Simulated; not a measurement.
Theory: DFT PBE, scalar-relativistic, plane waves, PAW. Settings: cutoff 420 eV, Γ-centred meshes spaced at most about 0.3 Å⁻¹ (2π included), Gaussian smearing. No spin polarisation.

Temperature and zero-point effects are left out.

Two forms of HfZr3S8 were relaxed alike.

A.

```
CELL_PARAMETERS angstrom
3.67634 0.00000 0.00000
-1.83817 3.18380 0.00000
0.00000 0.00000 27.14134
ATOMIC_POSITIONS crystal
Zr 0.00000 0.00000 0.00000
Zr 0.00000 0.00000 0.24920
Zr 0.00000 0.00000 0.75080
Hf 0.00000 0.00000 0.50000
S 0.66667 0.33333 0.19567
S 0.66667 0.33333 0.44711
S 0.66667 0.33333 0.69727
S 0.66667 0.33333 0.94647
S 0.33333 0.66667 0.05353
S 0.33333 0.66667 0.30273
S 0.33333 0.66667 0.55289
S 0.33333 0.66667 0.80433
```

B.

```
CELL_PARAMETERS angstrom
6.36752 0.00000 0.00000
0.00000 7.35540 0.00000
-0.00070 0.00000 6.77087
ATOMIC_POSITIONS crystal
Zr 0.50000 0.75036 0.00000
Zr 0.00000 0.50000 0.00000
Zr 0.50000 0.24964 0.00000
Hf 0.00000 0.00000 0.00000
S 0.33073 0.00000 0.78624
S 0.83447 0.75174 0.78627
S 0.33369 0.50000 0.78587
S 0.83447 0.24826 0.78627
S 0.16553 0.24826 0.21373
S 0.66927 0.00000 0.21376
S 0.16553 0.75174 0.21373
S 0.66631 0.50000 0.21413
```

Question: Which arrangement of the elements on these sites is preferred, and by what margin?

Answer: They are level within the accuracy (under 1 meV/atom apart). The two share one framework of sites and differ in which element sits where. A has Zr and Hf ordered on cadmium iodide sites, space group P-3m1 (No. 164), 26.5 Å³/atom and a gap of 1.12 eV on its mesh; B has Zr and Hf ordered on cadmium iodide sites, space group P2/m (No. 10), 26.4 Å³/atom and a gap of 1.13 eV. Counting S atoms around Hf and Zr (those within 1.25 times the shortest such distance or 1.15 times the sum of covalent radii, 1.27 where that leaves under three), A and B both have Hf 6, Zr 6. Both come from invented guesses. Shaken at random and relaxed again, A came back. Checks on B: no imaginary mode at Γ (other wave vectors untested).

No dispersion correction is applied, so the spacing and binding between layers, chains or molecules are poorly described (P-3m1, P2/m), and this can change margins and order among such cells. These runs have no spin–orbit coupling, which can matter for Hf. Kohn–Sham gaps at this level usually fall short of measured ones. Cells without such a test can be saddle points.
